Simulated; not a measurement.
## Relaxing rhodium (beta-Sn type)

These are results of DFT, PBEsol, plane waves (420 eV) with PAW, scalar-relativistic, not measurements. (PAW data from PBE, frozen cores regenerated.)

k-point mesh 14×14×9, Fermi-Dirac smearing 0.1 eV, no spin polarisation. Cell and atoms relax.

Starting structure:

```yaml
crystal:
  lattice:
    - [-2.3646850272, 2.3646850272, 1.2911180249]
    - [2.3646850272, -2.3646850272, 1.2911180249]
    - [2.3646850272, 2.3646850272, -1.2911180249]
  atoms:
    - { symbol: Rh, position: [0.0, 0.0, 0.0] }
    - { symbol: Rh, position: [0.75, 0.25, 0.5] }
hamiltonian:
  xc: pbesol
  pseudopotentials:
    kind: paw
    paw:
      Rh: "pseudopotentials/Rh.paw"
basis:
  ecutwfc: 420
  fft_grid_basis: typed
kpoints:
  mp_grid: { grid: [14, 14, 9], shift: [0, 0, 0] }
magnetization:
  spin_polarized: false
scf:
  occupations: { method: fermi_dirac, width: 0.1 }
relax:
  max_steps: 60
  f_tol: 0.01
  cell: {}
output:
  write_density: true
  write_potential: true
  elf: true
  volumetric_format: npy
```

The pressure at the start is 9.1 GPa. By how much does the volume change?

From 14.44 to 14.24 Å³ per atom, -1.4 %. The final cell has a = 2.647 Å, b = 8.040 Å, c = 2.676 Å.

The cell has left the beta-Sn structure type; it ends in Cmcm.

How much energy does the relaxation gain?

401.3 meV per atom.

Path of the relaxation (the plane waves are chosen anew near the end, which can shift the energy a little):

| step | E − E(final) (meV/atom) | V (Å³/atom) | P (GPa) | max force (eV/Å) |
| --- | --- | --- | --- | --- |
| 0 | 401.26 | 14.439 | 9.13 | 0.000 |
| 1 | 379.24 | 15.311 | -4.84 | 0.000 |
| 2 | 374.34 | 15.047 | -1.04 | 0.000 |
| 3 | 373.95 | 14.983 | 0.03 | 0.000 |
| 4 | 373.95 | 14.985 | -0.01 | 0.000 |
| 5 | 373.95 | 14.985 | -0.01 | 0.001 |
| 6 | 373.85 | 14.985 | -0.03 | 0.003 |
| 7 | 373.39 | 14.988 | -0.12 | 0.008 |
| 8 | 349.97 | 14.975 | -0.90 | 0.061 |
| 9 | 293.17 | 14.884 | -1.52 | 0.129 |
| 10 | 229.26 | 14.633 | 0.30 | 0.130 |
| 11 | 210.49 | 14.500 | 1.12 | 0.200 |
| 12 | 207.26 | 14.578 | -0.49 | 0.031 |
| 13 | 206.90 | 14.541 | 0.15 | 0.005 |
| 14 | 206.83 | 14.551 | -0.01 | 0.004 |
| 15 | 205.68 | 14.568 | -0.13 | 0.059 |
| 16 | 189.21 | 14.496 | 0.34 | 0.152 |
| 17 | 130.24 | 14.402 | -1.04 | 0.410 |
| 18 | 57.47 | 13.950 | 4.08 | 0.228 |
| 19 | 44.08 | 14.110 | -2.16 | 0.031 |
| 20 | 41.56 | 14.038 | 1.72 | 0.021 |
| 21 | 38.02 | 14.118 | -0.82 | 0.011 |
| 22 | 37.64 | 14.052 | 0.36 | 0.001 |
| 23 | 37.62 | 14.068 | 0.04 | 0.001 |
| 24 | 37.62 | 14.070 | 0.00 | 0.000 |

The k-point mesh keeps fewer symmetry operations than the starting structure has, so the cell can leave it.

The PBEsol relaxation behind this (2 atoms in its input) took 4.3 min (wall time) on 2 threads of AMD EPYC 7R43 (Zen 3). The command was `dft run input.yaml --threads 2 --pin off --max-ram 5120MiB --backend cpu --events-out ev --progress --plain --runs-dir out`. The host was shared, so the time is rough. The program was a development build.
